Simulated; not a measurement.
Te2Pt: single point with PBEsol+U

Te2Pt:

```xyz
3
Lattice="0.0000 3.3495 3.3495 3.3495 0.0000 3.3495 3.3495 3.3495 0.0000" Properties=species:S:1:pos:R:3 pbc="T T T"
Pt    0.0000    0.0000    0.0000
Te    1.6747    1.6747    1.6747
Te    5.0242    5.0242    5.0242
```

Measurements of this composition are mostly on another form, of space group No. 164.

- Program: an electronic-structure code
- Task: single point
- Functional: PBEsol
- Potentials or basis: all-electron LAPW, scalar-relativistic
- Cutoff: 217 eV (chosen from the basis error)
- Basis error allowed: 0.002 eV/atom
- k mesh: 5 × 5 × 5
- Occupations: gaussian, width 0.05 eV
- Spin: non-collinear spin, random start
- Starting moments: [[0.0, -0.01, 0.017], [0.0, -0.0, 0.0], [-0.0, -0.0, 0.0]] μB
- Hubbard terms: Pt d U = 5 eV

```yaml
Pressure: -0.4 GPa
Band_gap_on_the_k_mesh: none (metal or under the smearing width)
Net_moment: 0.43 μB per cell
Absolute_moment: 0.43 μB per cell
```

Levels at points of the mesh, in eV from the Fermi level:
```csv
k point,band 88,band 89,band 90,band 91,band 92,band 93
"(0.00, 0.00, 0.00)",-0.49,-0.42,-0.42,-0.42,-0.22,-0.22
```

Moments on the atoms (μB; x, y, z):
```
Pt   0.00 -0.06  0.11
Te   0.00 -0.04  0.06
Te   0.00 -0.04  0.06
```

Wall time 120 s on 2 threads of Arm Neoverse V2, on a shared host, peak memory 1.1 GiB.

Caveat: the k mesh is thin for a metal, which can move the energy by tens of meV per atom; U is the effective U less J, on atomic orbitals that reach past the spheres; the U is typed as a test and isn't derived for this compound. The state reached can hang on the start; a lower one may exist.
